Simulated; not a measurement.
The calculation used DFT PBE, scalar-relativistic, plane waves, PAW. Settings: cutoff 420 eV, Γ-centred meshes spaced at most about 0.3 Å⁻¹, and about 0.25 Å⁻¹ or finer for metals (2π included), Gaussian smearing. No spin polarisation in the final relaxations.

All energies are static (0 K, no zero-point motion).

Compare these two cells of Ge2TeO3, each relaxed at this level.

A.

```
CELL_PARAMETERS angstrom
5.68883 0.00000 0.00000
-2.84441 4.92667 0.00000
0.00000 0.00000 2.89669
ATOMIC_POSITIONS crystal
Ge 0.33333 0.66667 0.00000
Ge 0.66667 0.33333 0.00000
Te 0.00000 0.00000 0.00000
O 0.50000 0.00000 0.50000
O 0.00000 0.50000 0.50000
O 0.50000 0.50000 0.50000
```

B.

```
CELL_PARAMETERS angstrom
5.69696 0.00000 0.00000
-2.84848 4.93371 0.00000
0.00000 0.00000 3.91146
ATOMIC_POSITIONS crystal
Ge 0.33333 0.66667 0.81798
Ge 0.66667 0.33333 0.18202
Te 0.00000 0.00000 0.50000
O 0.00000 0.50000 0.00000
O 0.50000 0.00000 0.00000
O 0.50000 0.50000 0.00000
```

Question: Which is lower in energy, and by how much?

Answer: B is lower, by 191 meV/atom. A has space group P6/mmm (No. 191), 13.5 Å³/atom and no gap on its mesh; B has space group P-3m1 (No. 164), 18.3 Å³/atom and no gap. The shortest distance is 2.19 Å (Ge–O) in A and 1.79 Å (Ge–O) in B. A holds Te–Te chains (shortest 2.90 Å); in B the shortest Te–Te distance is 3.91 Å. In A, Ge is surrounded by 6 O at 2.19 Å, 2 Ge at 2.90 Å, 3 Te at 3.28 Å and 3 Ge at 3.28 Å; around Te lie 2 Te at 2.90 Å, 12 O at 3.19 Å and 6 Ge at 3.28 Å; around O lie 4 Ge at 2.19 Å, 6 O at 2.84–2.90 Å and 4 Te at 3.19 Å. In B, around Ge lie 3 O at 1.79 Å and 3 Te at 3.52 Å; Te has 12 O at 3.46 Å, 6 Ge at 3.52 Å and 2 Te at 3.91 Å; O has 2 Ge at 1.79 Å, 4 O at 2.85 Å and 4 Te at 3.46 Å. Both come from invented guesses. A third cell relaxed alike, in P-4m2, lies 92 meV/atom below the lower of the two.

Weakly bound directions are ill-defined at this level, which has no dispersion term (P-3m1), and this can change margins and order among such cells. Spin–orbit coupling, which can matter for Te, is left out. Cells relaxed within their symmetry can be saddle points.

Run times: 3 of the runs behind this (PBE cell relaxation; inputs of 6 atoms) took 2.3 to 4.3 min of wall time each, on one thread of Intel Xeon Platinum 8488C (Sapphire Rapids). Launch command: `dft run input.yaml --threads 1 --pin off --max-ram 2560MiB --backend cpu --events-out ev --progress --plain --runs-dir out`. The hosts were shared with other jobs. The program was a development build.
